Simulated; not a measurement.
# BP: a single-point run

The task is a single-point run on BP. The structure is shown as the input types it. The cell is built on a prototype (rocksalt) and needn't be the phase found in nature.

Program: an electronic-structure code. Level of theory: density functional or hybrid calculation with the settings of its input, plane waves (as first typed). These are calculated values, not measurements.

5 further runs of the same task are left out: 5 that didn't finish.

## (1) Starting point

Symmetry: Fm-3m, No. 225, cubic system. The conventional cell has a = 4.311 Å, b = 4.311 Å, c = 4.311 Å, α = 90.00°, β = 90.00°, γ = 90.00°. B (site symmetry m-3m) has 6 P at 2.16 Å as nearest neighbours. Around P (site symmetry m-3m) lie 6 B at 2.16 Å.

As a file:

```xyz
2
Lattice="0.0000 2.1554 2.1554 2.1554 0.0000 2.1554 2.1554 2.1554 0.0000" Properties=species:S:1:pos:R:3 pbc="T T T"
B     0.0000    0.0000    0.0000
P     2.1554    2.1554    2.1554
```

## (2) Running it

Contents of input.yaml:

```yaml
crystal:
  lattice:
    - [0.0, 2.1554244777, 2.1554244777]
    - [2.1554244777, 0.0, 2.1554244777]
    - [2.1554244777, 2.1554244777, 0.0]
  atoms:
    - { symbol: B, position: [0.0, 0.0, 0.0] }
    - { symbol: P, position: [0.5, 0.5, 0.5] }
kpoints:
  mp_grid: { grid: [8, 8, 8] }
hamiltonian:
  xc: pbe
scf:
  occupations: { method: fermi_dirac, width: 0.02 }
  n_extra_bands: 4
  max_iter: 95
output:
  forces: true
  stress: true
  eigenvalues: true
basis:
  ecutwfc: 80
```

Command:

```
$ dft run input.yaml --threads 4 --pin off --max-ram 3686MiB --backend cpu --events-out ev --progress --plain --runs-dir out
```

**Question.** How will this run end, and is anything wrong with its input?

The program finished normally, with warnings (cutoff below recommended). It gives a pressure of 41 GPa, which is large; a structure far from rest gives such values too, whatever the setting.

Look at the input: basis.ecutwfc is 80. The basis cutoff is far too low: the plane waves can't represent the orbitals near the cores. The potentials' recommended cutoff is 420 eV.

Run again and compare: delete basis.ecutwfc (the default then holds).

Run times: of two timed runs behind this (inputs of 2 atoms), the shorter took 0.26 s of wall time and the longer 0.41 s, on 4 threads (processor not recorded). For example: PBE single point, 0.41 s. The program was a development build.
